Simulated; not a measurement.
Level of theory: DFT PBE, scalar-relativistic, plane waves, PAW. Settings: cutoff 420 eV, Γ-centred meshes spaced at most about 0.3 Å⁻¹, and about 0.25 Å⁻¹ or finer for metals (2π included), Gaussian smearing. No spin polarisation.

Each guess is relaxed in cell and atoms at zero pressure, on a coarse mesh first where it starts far from rest and then on a converged one. The steps can't lower the symmetry of the start, but it can rise. Energies are static (0 K, no zero-point motion).

Two unrelaxed guesses for Ge4MoW:

A.

```
Ge Mo W
1.0
     3.57288    0.00000    0.00000
     0.00000    3.57288    0.00000
     0.00000    0.00000    8.80940
Ge Mo W
4 1 1
Direct
  0.00000 0.00000 0.66167
  0.50000 0.50000 0.16167
  0.00000 0.00000 0.33833
  0.50000 0.50000 0.83833
  0.00000 0.00000 0.00000
  0.50000 0.50000 0.50000
```

B.

```
Ge Mo W
1.0
     3.66443    0.00000    0.00000
     0.00000    6.73529    0.00000
     0.00000    0.00000    9.11276
Ge Mo W
8 2 2
Cartesian
  1.8322 5.9607 4.1855
  0.0000 0.7746 8.7419
  1.8322 2.5931 0.3709
  0.0000 4.1422 4.9273
  1.8322 5.4765 7.9108
  0.0000 1.2588 3.3544
  1.8322 2.1088 5.7584
  0.0000 4.6265 1.2020
  1.8322 0.0013 1.5637
  0.0000 6.7339 6.1201
  1.8322 3.3690 2.9926
  0.0000 3.3663 7.5490
```

**Question.** Do they relax into the same structure? If not, which is lower?

**Answer.** No. B ends lower, by 25 meV/atom. A: P4/mmm at 18.7 Å³/atom → P4/mmm at 15.4 Å³/atom; B: Pmn2_1 at 18.7 Å³/atom → Pmn2_1 at 16.1 Å³/atom. Counting Ge atoms around Mo and W (those within 1.25 times the shortest such distance or 1.15 times the sum of covalent radii, 1.27 where that leaves under three), the end of A has Mo 10, W 10 and the end of B has Mo 9, W 9. The end of B holds Ge–Ge chains (shortest 2.56 Å); in the end of A the shortest Ge–Ge distance is 2.68 Å, near bonding range too. End of A. Conventional cell: a = 3.340 Å, c = 8.288 Å. Ge on its first site is surrounded by 5 Ge at 2.70–2.77 Å, 4 W at 2.72 Å, 1 Mo at 2.80 Å and 4 Ge at 3.34 Å; Mo is surrounded by 10 Ge at 2.71–2.80 Å and 4 Mo at 3.34 Å; W has 10 Ge at 2.72–2.81 Å and 4 W at 3.34 Å; 1 more site not described. End of B. Conventional cell: a = 3.482 Å, b = 6.419 Å, c = 8.621 Å. Ge on its first site is surrounded by 2 Ge at 2.56 Å, 3 Mo at 2.59–2.63 Å, 1 W at 2.72 Å, 2 Ge at 2.72 Å and 1 Ge at 3.11 Å; Mo has 8 Ge at 2.59–2.71 Å and 1 Ge at 2.89 Å; around W lie 8 Ge at 2.59–2.72 Å and 1 Ge at 2.87 Å; 3 more sites not described.

Shaken at random and relaxed again, the end of A came back. Shaken at random and relaxed again, the end of B came back. Neither end is the lowest form computed: that has space group Pmc2_1 (No. 26) and lies 0 meV/atom below the better end. The k mesh leaves some 4 meV/atom of noise in the energy of each metallic cell. Spin–orbit coupling, which can matter for W, is left out. Some candidate types were left out of the draw beforehand, so a known form may be missing.
